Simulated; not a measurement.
# ZnSe: a single-point run

The task is a single-point run on ZnSe. The structure is shown as the input types it. The cell is built on a prototype (rocksalt) and needn't be the phase found in nature.

Method: density functional or hybrid calculation with the settings of its input, plane waves (as first typed).

7 further runs of the same task are left out: 2 for a known fault of the program, 5 that didn't finish.

### Step 1. The structure to begin with

The structure is cubic, space group Fm-3m (No. 225). The conventional cell has a = 5.318 Å, b = 5.318 Å, c = 5.318 Å, α = 90.00°, β = 90.00°, γ = 90.00°. Around Zn (site symmetry m-3m) lie 6 Se at 2.66 Å. Around Se (site symmetry m-3m) lie 6 Zn at 2.66 Å.

Structure file:

```xyz
2
Lattice="0.0000 2.6588 2.6588 2.6588 0.0000 2.6588 2.6588 2.6588 0.0000" Properties=species:S:1:pos:R:3 pbc="T T T"
Zn    0.0000    0.0000    0.0000
Se    2.6588    2.6588    2.6588
```

### Step 2. The run

Contents of input.yaml:

```yaml
crystal:
  lattice:
    - [0.0, 2.6587577905, 2.6587577905]
    - [2.6587577905, 0.0, 2.6587577905]
    - [2.6587577905, 2.6587577905, 0.0]
  atoms:
    - { symbol: Zn, position: [0.0, 0.0, 0.0] }
    - { symbol: Se, position: [0.5, 0.5, 0.5] }
kpoints:
  mp_grid: { grid: [6, 6, 6] }
hamiltonian:
  xc: pw91
scf:
  occupations: { method: fermi_dirac, width: 0.02 }
  n_extra_bands: 4
output:
  forces: true
  stress: true
  eigenvalues: true
```

Launch:

```sh
dft run input.yaml --threads 4 --pin off --max-ram 3686MiB --backend cpu --events-out ev --progress --plain --runs-dir out
```

What happens when this is run?

Nothing was computed: the input was turned down at the start. It says: «line 12 column 7: hamiltonian.xc: unknown variant `pw91`, expected one of `lda`, `lda-pw`, `pw92`, `pbe`, `pbesol`, `rpbe`, `revpbe`, `blyp`, ...»

The suspect setting: hamiltonian.xc is pw91. The method's name matches nothing in the program's list.

The cure: set hamiltonian.xc to pbesol. Any name on the list would pass the check; a listed functional of a like name need not be the same functional.
